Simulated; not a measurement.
Structure search: one Hf2Cl5 candidate

Theory: DFT PBE, scalar-relativistic, plane waves, PAW. Cutoff 420 eV, Gaussian smearing, Γ-centred meshes. Cell and atoms relax first on a coarse mesh, the cell is then made exact in the group found at 0.06 to 0.08 Å, and last on a converged mesh; the steps can't lower the symmetry of their start. No spin polarisation.

The guess for Hf2Cl5 was proposed by analogy with related compounds (Pmmn, No. 59). Its size is a guess.

```cif
data_structure
_symmetry_space_group_name_H-M 'P 1'
_symmetry_Int_Tables_number 1
_cell_length_a 4.4500
_cell_length_b 14.3000
_cell_length_c 5.4800
_cell_angle_alpha 90.000
_cell_angle_beta 90.000
_cell_angle_gamma 90.000
_cell_volume 348.72
loop_
_atom_site_label
_atom_site_type_symbol
_atom_site_fract_x
_atom_site_fract_y
_atom_site_fract_z
_atom_site_occupancy
Hf1 Hf 0.00000 0.85120 0.10830 1
Hf2 Hf 0.00000 0.14880 0.10830 1
Hf3 Hf 0.50000 0.35120 0.89170 1
Hf4 Hf 0.50000 0.64880 0.89170 1
Cl1 Cl 0.00000 0.85430 0.46900 1
Cl2 Cl 0.00000 0.14570 0.46900 1
Cl3 Cl 0.00000 0.00000 0.99900 1
Cl4 Cl 0.50000 0.18110 0.00300 1
Cl5 Cl 0.50000 0.81890 0.00300 1
Cl6 Cl 0.50000 0.35430 0.53100 1
Cl7 Cl 0.50000 0.64570 0.53100 1
Cl8 Cl 0.50000 0.50000 0.00100 1
Cl9 Cl 0.00000 0.31890 0.99700 1
Cl10 Cl 0.00000 0.68110 0.99700 1
```

Formation energies are uncorrected and refer to the elements' standard structures at the same level (Cl₂ as a molecule).

Question: Describe the relaxed structure.

Answer: The symmetry goes from Pmmn (No. 59) to Cmmm (No. 65), and the primitive cell from 14 to 7 atoms. The volume per atom grows by 4.4 %, from 24.9 to 26.0 Å³. The shortest distance goes from 1.98 Å (Hf–Cl) to 2.49 Å (Hf–Cl). The end is written in a standard setting, so origin, axes and order of atoms can differ from the start's. Conventional cell: a = 5.027 Å, b = 14.548 Å, c = 4.979 Å. Around Hf lie 6 Cl at 2.49–2.58 Å and 2 Hf at 3.28 Å; Cl on a site of symmetry m2m is surrounded by 2 Hf at 2.49 Å; around Cl on a site of symmetry mmm lie 2 Hf at 2.58 Å; Cl on a second site of symmetry m2m has 3 Hf at 2.56 Å.

Space group Cmmm (No. 65). a = 5.027 Å, b = 14.548 Å, c = 4.979 Å, α = 90.00°, β = 90.00°, γ = 90.00°
```
atom  site  symmetry       x       y       z
  Hf    4i       m2m  0.5000  0.3223  0.0000
  Cl    4j       m2m  0.5000  0.3293  0.5000
  Cl    2a       mmm  0.0000  0.0000  0.0000
  Cl    4i       m2m  0.5000  0.1460  0.0000
```

Question: Give its energy and gap.

Answer: The energy over the elements is −1.41 eV/atom. The gap on the 8×8×6 mesh of the 7-atom cell is 0 eV (a metal).

The last run used Gaussian smearing of 0.10 eV. Spin–orbit coupling, which can matter for Hf, is left out. An odd number of electrons in the primitive cell allows no gap without spin; a larger cell or a magnetic state could open one. A structure relaxed within its symmetry needn't be a true minimum. Another cell of the same search, in C2/m, lies 35 meV/atom lower, so this cell isn't the stable form at this level.

Time and hardware: 3 of the runs behind this (PBE cell relaxation; inputs of 7 to 14 atoms) took 1.9 to 6.3 min of wall time each, on one thread of Arm Neoverse V2. Launch command: `dft run input.yaml --threads 1 --pin off --max-ram 2560MiB --backend cpu --events-out ev --progress --plain --runs-dir out`. The hosts were shared, so the times are rough. The program was a development build.
